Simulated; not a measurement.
# ZnO: levels of theory

The task, for ZnO: compare levels of theory.

Method: DFT PBE, scalar-relativistic, plane waves, PAW, and further levels as typed in the inputs.

**1. The starting structure**

It takes space group Cmc2_1 (No. 36, orthorhombic). Conventional cell: a = 3.250 Å, b = 5.576 Å, c = 5.210 Å, α = 90.00°, β = 90.00°, γ = 90.00°. Around Zn (site symmetry m) lie 4 O at 1.97 to 1.98 Å. O (site symmetry m) has 4 Zn at 1.97 to 1.98 Å as nearest neighbours.

Structure file:

```cif
data_structure
_symmetry_space_group_name_H-M 'Cmc2_1'
_symmetry_Int_Tables_number 36
_cell_length_a 3.2500
_cell_length_b 5.5756
_cell_length_c 5.2100
_cell_angle_alpha 90.000
_cell_angle_beta 90.000
_cell_angle_gamma 90.000
_cell_volume 94.41
loop_
_atom_site_label
_atom_site_type_symbol
_atom_site_symmetry_multiplicity
_atom_site_Wyckoff_symbol
_atom_site_fract_x
_atom_site_fract_y
_atom_site_fract_z
_atom_site_occupancy
Zn1 Zn 4 a 0.00000 0.16720 0.99976 1
O1 O 4 a 0.00000 0.16777 0.62024 1
```

**2. Single point: ZnO, no spin**

Contents of input.yaml:

```yaml
crystal:
  lattice:
    - [3.25, 0.0, 0.0]
    - [0.0, 5.21, 0.0]
    - [0.0, 0.0, 5.575563]
  atoms:
    - { symbol: Zn, position: [0.0, 0.000236, 0.000529] }
    - { symbol: O, position: [0.0, 0.379764, 0.0011] }
    - { symbol: Zn, position: [0.5, 0.500236, 0.166137] }
    - { symbol: O, position: [0.5, 0.879764, 0.165567] }
    - { symbol: Zn, position: [0.5, 0.000236, 0.500529] }
    - { symbol: O, position: [0.5, 0.379764, 0.5011] }
    - { symbol: Zn, position: [0.0, 0.500236, 0.666137] }
    - { symbol: O, position: [0.0, 0.879764, 0.665567] }
scf:
  occupations: { method: fixed }
  n_extra_bands: 4
output:
  write_density: true
  write_potential: true
  elf: true
  volumetric_format: npy
kpoints:
  mp_grid: { grid: [4, 3, 3] }
hamiltonian:
  xc: pbe
```

Started as:

```bash
$ dft run input.yaml --threads 4 --pin off --max-ram 11264MiB --backend cpu --events-out ev --progress --plain --runs-dir out
```

What it wrote, shortened:

```text
Warning: the atoms were moved onto the symmetric positions of the space group found under crystal.symmetry.tolerance 1.0e-5 (fractional; no operation is sought that the atoms, as they stand in a round, miss by more than twice it, and no atom is moved by as much as it), and the run uses [...]
Warning: RAYON_NUM_THREADS=4 ignored (pool sized by the plan → 4); use --threads N
scf.n_extra_bands = 4 over 36 filled bands (N_el = 72.0): the run solves 40 bands
[...]
Pseudopotentials: kind: paw
Pseudopotential: Zn, paw, valence charge 12, recommended cutoff 420 eV (normal), Zn.paw
Pseudopotential: O, paw, valence charge 6, recommended cutoff 420 eV (normal), O.paw
Functional definition: PBE
[...]
Crystal: 8 atoms, lattice volume = 94.408 Å³
Basis set: ecut = 420 eV, 1865 PW (Γ)
Bands: 40, of which v1, the nominal top of the filled ones, is band 36 counted from 1 (35 counted from 0)
Symmetry: 8 space group operations
Space group: Cmc21 (ITA 36), of the structure as read, at distance tolerance 4.6e-5 Å
k-points: 12 of 36 (time reversal used)
[...]
SCF iter   1: F=—  HF=-15547.282899 eV  |F-HF|=—  |Δ(HF+E_count)|=         —  Δρ=9.74e-4  dr2=4.46e-4  ethr=1.77e-3  ⟨swp⟩=4.9  Hψ=1548  notcnv=0  defer=24
[...]
SCF iter   7: F=-15547.286429 eV  HF=-15547.286429 eV  |F-HF|=1.75e-8  |Δ(HF+E_count)|=   3.35e-7  Δρ=2.92e-6  dr2=1.05e-8  ethr=1.39e-10  ⟨swp⟩=6.5  Hψ=1640  notcnv=0
[...]
SCF converged after 7 iterations
Free energy (F): -15547.286429 eV
[...]
E sigma→0 (E₀):  -15547.286429 eV
Fermi energy:    7.370692 eV
[...]
--- Band table (eV; the first three rows and the last of 12) ---
[...]
```

Wall time 1.1 s (4 threads of Intel Xeon 6975P-C (Granite Rapids), shared host); peak memory 0.41 GiB.

Density in a lattice plane of the grid's cell (edges 5.21 and 5.58 Å, at 0.000 of the third edge), which holds Zn and O.

Ten even steps from '0' (0.02 e/Å³) to '9' (46.28 e/Å³):
```
4200000011000000000002
0000000000000000000000
0000000000000000000000
0000000000000000000000
0000000000010000000000
0000000000353000000110
0000000001474100001110
0000000000121000000000
0000000000000000000000
0000000000000000000000
0000000000000000000000
0000000000000000000000
0000000000000000000000
0000000000000000000000
0000000000000000000000
0000000000000000000000
0000000000000000000000
0000000000000000000000
4200000011000000000002
9510000111000000000015
```
Columns run along the first of these edges and rows up along the second, over one cell in 22 and 20 even steps from the bottom left corner. Atoms in the plane (fractional): Zn at (0.00, 0.00), O at (0.38, 0.00), Zn at (0.50, 0.67), O at (0.88, 0.67).

ELF in the same plane.

Values, 12 rows by 12 columns:
```
0.02 0.09 0.16 0.68 0.80 0.80 0.71 0.27 0.05 0.09 0.15 0.08
0.17 0.13 0.10 0.30 0.47 0.34 0.19 0.13 0.10 0.30 0.47 0.35
0.75 0.27 0.05 0.08 0.15 0.08 0.02 0.09 0.14 0.69 0.80 0.81
0.80 0.42 0.05 0.08 0.20 0.02 0.00 0.01 0.15 0.78 0.53 0.47
0.75 0.31 0.05 0.07 0.16 0.09 0.03 0.10 0.14 0.68 0.78 0.78
0.37 0.12 0.03 0.04 0.09 0.14 0.18 0.17 0.12 0.33 0.58 0.59
0.08 0.05 0.02 0.02 0.04 0.06 0.08 0.07 0.04 0.05 0.10 0.11
0.03 0.03 0.02 0.01 0.02 0.02 0.03 0.03 0.02 0.01 0.02 0.02
0.08 0.07 0.04 0.05 0.09 0.10 0.08 0.04 0.02 0.02 0.04 0.06
0.17 0.17 0.12 0.33 0.57 0.58 0.37 0.12 0.03 0.04 0.09 0.13
0.03 0.09 0.17 0.68 0.78 0.77 0.74 0.30 0.04 0.07 0.15 0.09
0.00 0.02 0.17 0.78 0.51 0.41 0.78 0.42 0.04 0.08 0.18 0.02
```
Columns run along the first of these edges and rows up along the second, over one cell in 12 and 12 even steps from the bottom left corner. Atoms in the plane (fractional): Zn at (0.00, 0.00), O at (0.38, 0.00), Zn at (0.50, 0.67), O at (0.88, 0.67).

Both are smooth fields of the valence electrons: close to the nuclei they are not physical.

The highest ELF values outside the cores: 0.84 in the shell around O, 0.6 Å from O.

**3. Single point: PBE0**

It takes the final geometry of step 2.

Contents of input.yaml:

```yaml
crystal:
  lattice:
    - [3.25, 0.0, 0.0]
    - [0.0, 5.21, 0.0]
    - [0.0, 0.0, 5.575563]
  atoms:
    - { symbol: Zn, position: [0.0, 0.000236, 0.0005293333] }
    - { symbol: O, position: [0.0, 0.379764, 0.0010998333] }
    - { symbol: Zn, position: [0.5, 0.500236, 0.1661373333] }
    - { symbol: O, position: [0.5, 0.879764, 0.1655668333] }
    - { symbol: Zn, position: [0.5, 0.000236, 0.5005293333] }
    - { symbol: O, position: [0.5, 0.379764, 0.5010998333] }
    - { symbol: Zn, position: [0.0, 0.500236, 0.6661373333] }
    - { symbol: O, position: [0.0, 0.879764, 0.6655668333] }
scf:
  occupations: { method: fixed }
  n_extra_bands: 4
output: {}
kpoints:
  mp_grid: { grid: [4, 3, 3] }
hamiltonian:
  xc: pbe0
```

Started as:

```bash
$ dft run input.yaml --threads 4 --pin off --max-ram 11264MiB --backend cpu --events-out ev --progress --plain --runs-dir out
```

What it wrote, shortened:

```text
Warning: RAYON_NUM_THREADS=4 ignored (pool sized by the plan → 4); use --threads N
scf.n_extra_bands = 4 over 36 filled bands (N_el = 72.0): the run solves 40 bands
[...]
[... 3 set-up lines as earlier in the session ...]
Functional definition: PBE0
[...]
davidson cushion auto → on  (no smearing: the cushion is to keep the highest requested band from converging to the state above it; pin scf.eigensolver.cushion to override)
Crystal: 8 atoms, lattice volume = 94.408 Å³
Basis set: ecut = 420 eV, 1865 PW (Γ)
Bands: 40, of which v1, the nominal top of the filled ones, is band 36 counted from 1 (35 counted from 0)
[... 2 set-up lines as earlier in the session ...]
[...]
SCF iter   4: F=-15547.450060 eV  HF=-15547.450060 eV  |F-HF|=7.31e-9  |Δ(HF+E_count)|=   1.23e-7  Δρ=2.94e-6  dr2=1.45e-8  ethr=1.78e-10  ⟨swp⟩=4.0  Hψ=1618  notcnv=0
[...]
hybrid outer 2: dexx = +3.445e-6 eV, tail = 1.11e-7 eV, Δε = 4.90e-3 eV (about 1.46e-4 eV left of the loop's levels)
hybrid SCF converged: 2 outer / 11 inner (+3 warm-up), last move |dexx| = 3.45e-6 eV, tail = 1.11e-7 eV
Stability not checked: this state was not tested for a lower state beside it, because the functional holds exact exchange (a hybrid, or Hartree-Fock), whose exchange loop this test does not read (fock_operator; see scf.lower_state_search)
Free energy (F): -15547.450060 eV
Frozen-core exchange: fock
[...]
E sigma→0 (E₀):  -15547.450060 eV
Fermi energy:    5.680931 eV
[...]
--- Band table (eV; the first three rows and the last of 12) ---
[...]
  guard bands above this table: 3 of the run's 40 bands, where the rule asks 4: the bands that hold charge and the lowest empty level above them stay in the table. The solve was not asked for them (output.publish_guard_bands: true or output.eigenvalues: true publishes all)
```

Wall time 11 s (4 threads of Intel Xeon 6975P-C (Granite Rapids), shared host); peak memory 1.4 GiB.

**4. Single point: HSE06**

It takes the final geometry of step 2.

input.yaml: that of step 3 with these lines changed.

```diff
@@ -21,2 +21,2 @@
 hamiltonian:
-  xc: pbe0
+  xc: hse06
```

Started as:

```bash
$ dft run input.yaml --threads 4 --pin off --max-ram 11264MiB --backend cpu --events-out ev --progress --plain --runs-dir out
```

What it wrote, shortened:

```text
Warning: RAYON_NUM_THREADS=4 ignored (pool sized by the plan → 4); use --threads N
scf.n_extra_bands = 4 over 36 filled bands (N_el = 72.0): the run solves 40 bands
[...]
[... 3 set-up lines as earlier in the session ...]
Functional definition: HSE06
[...]
davidson cushion auto → on  (no smearing: the cushion is to keep the highest requested band from converging to the state above it; pin scf.eigensolver.cushion to override)
Crystal: 8 atoms, lattice volume = 94.408 Å³
Basis set: ecut = 420 eV, 1865 PW (Γ)
Bands: 40, of which v1, the nominal top of the filled ones, is band 36 counted from 1 (35 counted from 0)
[... 2 set-up lines as earlier in the session ...]
[...]
SCF iter   4: F=-15546.811940 eV  HF=-15546.811940 eV  |F-HF|=4.57e-10  |Δ(HF+E_count)|=   5.16e-8  Δρ=1.94e-6  dr2=1.07e-8  ethr=1.22e-10  ⟨swp⟩=4.0  Hψ=1609  notcnv=0
[...]
hybrid outer 2: dexx = +3.221e-6 eV, tail = 7.91e-8 eV, Δε = 4.78e-3 eV (about 1.17e-4 eV left of the loop's levels)
hybrid SCF converged: 2 outer / 11 inner (+3 warm-up), last move |dexx| = 3.22e-6 eV, tail = 7.91e-8 eV
Stability not checked: this state was not tested for a lower state beside it, because the functional holds exact exchange (a hybrid, or Hartree-Fock), whose exchange loop this test does not read (fock_operator; see scf.lower_state_search)
Free energy (F): -15546.811939 eV
Frozen-core exchange: fock
[...]
E sigma→0 (E₀):  -15546.811939 eV
Fermi energy:    6.073530 eV
[...]
--- Band table (eV; the first three rows and the last of 12) ---
[...]
  guard bands above this table: 3 of the run's 40 bands, where the rule asks 4: the bands that hold charge and the lowest empty level above them stay in the table. The solve was not asked for them (output.publish_guard_bands: true or output.eigenvalues: true publishes all)
```

Wall time 9.6 s (4 threads of Intel Xeon 6975P-C (Granite Rapids), shared host); peak memory 1.4 GiB.

**5. The runs side by side**

| step | level | volume (Å³/atom) | pressure (GPa) | energy (eV) | gap on the mesh (eV) | time |
| --- | --- | --- | --- | --- | --- | --- |
| 2 | PBE | 11.80 | n/a | -15547.286 | 0.80 | 1.1 s |
| 3 | PBE0 | 11.80 | n/a | -15547.450 | 3.22 | 11 s |
| 4 | HSE06 | 11.80 | n/a | -15546.812 | 2.53 | 9.6 s |

Totals of different systems or levels have different zeros; only balanced differences at one level mean anything.

In words: The gap on the mesh runs from 0.80 eV with PBE to 3.22 eV with PBE0.
